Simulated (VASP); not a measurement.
# A VASP 6.6.1 single-point calculation on CsBr

INCAR

```
PREC = Accurate
NSW = 0
LASPH = .TRUE.
LCHARG = .FALSE.
SIGMA = 0.02
ISIF = 2
LWAVE = .FALSE.
ISMEAR = -1
ENCUT = 520
LREAL = .FALSE.
METAGGA = M06L
NELM = 120
EDIFF = 1E-7
NBANDS = 15
IBRION = -1
```

KPOINTS

```
KPOINTS created by Atomic Simulation Environment
0
Gamma
6 6 6
0 0 0
```

POSCAR

```
Cs Br
 1.0000000000000000
     4.5478731989999996    0.0000000000000000    0.0000000000000000
     0.0000000000000000    4.5478731989999996    0.0000000000000000
     0.0000000000000000    0.0000000000000000    4.5478731989999996
 Cs  Br
   1   1
Cartesian
  0.0000000000000000  0.0000000000000000  0.0000000000000000
  2.2739365995000003  2.2739365995000003  2.2739365995000003
```

The recommended PBE PAW datasets give the neutral cell 16 valence electrons.

Command

```
mpirun -np 1 vasp_std
```

OSZICAR

```
N       E                     dE             d eps       ncg     rms          rms(c)
DAV:   1    -0.388906213377E+10   -0.38891E+10   -0.35116E+10  1077   0.142E+08
DAV:   2    -0.543610043336E+10   -0.15470E+10   -0.15149E+10   600   0.144E+09
DAV:   3    -0.552348913406E+10   -0.87389E+08   -0.76098E+08  1080   0.214E+08
DAV:   4    -0.552525479728E+10   -0.17657E+07   -0.17309E+07   983   0.309E+07
DAV:   5    -0.552528333653E+10   -0.28539E+05   -0.28192E+05   986   0.408E+06    0.117E+02
DAV:   6     0.137619329225E+04    0.55253E+10   -0.46043E+04  1151   0.101E+03    0.621E+01
DAV:   7     0.156831706903E+03   -0.12194E+04   -0.13070E+04  1177   0.542E+02    0.239E+02
DAV:   8    -0.530925545579E+06   -0.53108E+06   -0.48970E+06  1046   0.629E+03    0.863E+01
DAV:   9     0.668654442549E+03    0.53159E+06   -0.34096E+04   884   0.139E+03    0.124E+02
DAV:  10    -0.172709131732E+03   -0.84136E+03   -0.86148E+03  1105   0.603E+02    0.762E+01
...
DAV: 112    -0.115653710578E+06   -0.11571E+06   -0.10215E+06  1200   0.158E+03    0.118E+02
DAV: 113     0.109393382146E+04    0.11675E+06   -0.30724E+04   989   0.146E+03    0.479E+01
DAV: 114     0.610247863186E+02   -0.10329E+04   -0.88202E+03   980   0.528E+02    0.121E+02
DAV: 115    -0.110305018962E+06   -0.11037E+06   -0.98602E+05  1200   0.156E+03    0.120E+02
DAV: 116     0.106853395193E+04    0.11137E+06   -0.32164E+04   955   0.138E+03    0.475E+01
DAV: 117     0.571120356406E+02   -0.10114E+04   -0.86335E+03   972   0.528E+02    0.123E+02
DAV: 118    -0.137911934651E+06   -0.13797E+06   -0.12738E+06  1200   0.181E+03    0.123E+02
DAV: 119     0.100249230035E+04    0.13891E+06   -0.33512E+04   966   0.139E+03    0.642E+01
DAV: 120     0.440013128877E+02   -0.95849E+03   -0.83301E+03   971   0.516E+02
   1 F= 0.44001313E+02 E0= 0.44002852E+02  d E =-.307737E-02
```

Standard output (part)

```
POSCAR found type information on POSCAR CsBr
 POSCAR found :  2 types and       2 ions
 LDA part: xc-table for (None), standard interpolation
 POSCAR, INCAR and KPOINTS ok, starting setup
 WAVECAR not read
 entering main loop
|     The electronic self-consistency was not achieved in the given           |
|     number of steps (NELM). The forces and other quantities evaluated       |
|     might not be reliable so examine the results carefully. If you find     |
|     spurious results, we suggest increasing NELM, if you were close to      |
|     convergence or switching to a different ALGO or adjusting the           |
|     density mixing parameters otherwise.                                    |
```

It didn't converge.

The run took about 13 min on one core of a shared host (Intel Xeon Platinum 8488C) and held 0.22 GiB at most.
